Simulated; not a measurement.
Theory: DFT PBE, scalar-relativistic, plane waves, PAW. Settings: cutoff 420 eV, Γ-centred meshes spaced at most about 0.3 Å⁻¹, and about 0.25 Å⁻¹ or finer for metals (2π included), Gaussian smearing. No spin polarisation in the final relaxations.

All energies are static (0 K, no zero-point motion).

Two relaxed structures of Hf2MgO:

A.

```cif
data_structure
_symmetry_space_group_name_H-M 'P4/mmm'
_symmetry_Int_Tables_number 123
_cell_length_a 4.4286
_cell_length_b 4.4286
_cell_length_c 4.1330
_cell_angle_alpha 90.000
_cell_angle_beta 90.000
_cell_angle_gamma 90.000
_cell_volume 81.06
loop_
_atom_site_label
_atom_site_type_symbol
_atom_site_symmetry_multiplicity
_atom_site_Wyckoff_symbol
_atom_site_fract_x
_atom_site_fract_y
_atom_site_fract_z
_atom_site_occupancy
Mg1 Mg 1 b 0.00000 0.00000 0.50000 1
Hf1 Hf 2 f 0.50000 0.00000 0.00000 1
O1 O 1 a 0.00000 0.00000 0.00000 1
```

B.

```cif
data_structure
_symmetry_space_group_name_H-M 'P6/mmm'
_symmetry_Int_Tables_number 191
_cell_length_a 3.1299
_cell_length_b 3.1299
_cell_length_c 10.0918
_cell_angle_alpha 90.000
_cell_angle_beta 90.000
_cell_angle_gamma 120.000
_cell_volume 85.62
loop_
_atom_site_label
_atom_site_type_symbol
_atom_site_symmetry_multiplicity
_atom_site_Wyckoff_symbol
_atom_site_fract_x
_atom_site_fract_y
_atom_site_fract_z
_atom_site_occupancy
Mg1 Mg 1 b 0.00000 0.00000 0.50000 1
Hf1 Hf 2 e 0.00000 0.00000 0.19047 1
O1 O 1 a 0.00000 0.00000 0.00000 1
```

Problem. Which would you expect to be lower, and how large is the difference?

Solution. B is lower, by 0.34 eV/atom. A has space group P4/mmm (No. 123), 20.3 Å³/atom and no gap on its mesh; B has space group P6/mmm (No. 191), 21.4 Å³/atom and no gap. Counting Hf or Mg atoms around O (for each partner element, those within 1.25 times its shortest distance or 1.15 times the sum of covalent radii, where it is the nearest in units of that sum or under 1.3), A has O 6 and B has O 2. The lower one is the more open, so pressure narrows the difference. In A, Mg has 2 O at 2.07 Å and 8 Hf at 3.03 Å; around Hf lie 2 O at 2.21 Å, 4 Mg at 3.03 Å and 4 Hf at 3.13 Å; O has 2 Mg at 2.07 Å and 4 Hf at 2.21 Å. In B, Mg has 2 Hf at 3.12 Å and 6 Mg at 3.13 Å; Hf is surrounded by 1 O at 1.92 Å, 1 Mg at 3.12 Å, 6 Hf at 3.13 Å, 6 O at 3.67 Å and 1 Hf at 3.84 Å; around O lie 2 Hf at 1.92 Å. Both come from invented guesses. A third cell relaxed alike, in P6_3/mmc, lies 0.30 eV/atom below the lower of the two.

These runs have no spin–orbit coupling, which can matter for Hf. Cells relaxed within their symmetry can be saddle points.

Run times: 3 of the runs behind this (PBE cell relaxation; inputs of 4 to 8 atoms) took 81 s to 2 min of wall time each, on one thread of Arm Neoverse V2. Launch command: `dft run input.yaml --threads 1 --pin off --max-ram 2560MiB --backend cpu --events-out ev --progress --plain --runs-dir out`. The hosts were shared with other jobs. The program was a development build.
